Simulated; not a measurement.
Here is an unrelaxed guess for Zr2S.

Space group Pn-3m:1 (No. 224). a = 5.090 Å, b = 5.090 Å, c = 5.090 Å, α = 90.00°, β = 90.00°, γ = 90.00°
| atom | site | symmetry | x | y | z |
| --- | --- | --- | --- | --- | --- |
| Zr | 4c | .-3m | 0.2500 | 0.2500 | 0.7500 |
| S | 2a | -43m | 0.0000 | 0.0000 | 0.0000 |

Theory: DFT PBE, scalar-relativistic, plane waves, PAW. Cutoff 420 eV; k points 4×4×4 on the computed 6-atom cell (Γ-centred); Gaussian smearing, width 0.10 eV; no spin polarisation.

The zero of energy is the elements' standard structures at the same level; no fitted shifts are applied.

Question: Estimate its pressure, forces and energy as it stands.

Answer: The pressure is 25.8 GPa (it wants to expand), the largest force is 0.00 eV/Å (symmetry fixes the atoms), and the energy is +0.34 eV/atom against the elements. The shortest distance is 2.20 Å.

Question: How much does it gain on relaxing, and where does it end?

Answer: Relaxing gains about 0.37 eV/atom (the start's value is from the coarse mesh, so the gain is rough) in 8 ionic steps and ends at −0.02 eV/atom on the finer mesh. The symmetry stays Pn-3m (No. 224). The end has the cuprite type. The volume per atom grows by 24.5 %, from 22.0 to 27.4 Å³. The shortest distance goes from 2.20 Å (Zr–S) to 2.37 Å (Zr–S). Conventional cell: a = 5.476 Å. Around Zr lie 2 S at 2.37 Å and 12 Zr at 3.87 Å; S is surrounded by 4 Zr at 2.37 Å.

The last run used an 8×8×8 mesh for its 6-atom cell and Gaussian smearing of 0.10 eV. The k mesh leaves some 4 meV/atom of noise in the energy of each metallic cell. The cell is a metal run without spin; a magnetic state may lie lower. The reference form of S is held partly by dispersion forces, which this level lacks. The relaxation can't lower the symmetry of the start. A structure relaxed within its symmetry needn't be a true minimum. Another cell of Zr2S relaxed alike, in P-3m1, lies 1.08 eV/atom lower, so this cell isn't the stable form at this level.

Wall-clock times, where recorded: PBE single point (2 runs, 6 atoms), 3.4 to 19 s each; PBE cell relaxation (3 runs, 3 to 6 atoms), 19 s to 1.9 min each. They ran on one thread of Arm Neoverse V2. Launch command: `dft run input.yaml --threads 1 --pin off --max-ram 2560MiB --backend cpu --events-out ev --progress --plain --runs-dir out`. This isn't a like-for-like benchmark. The hosts were shared, so the times are rough. The program was a development build.
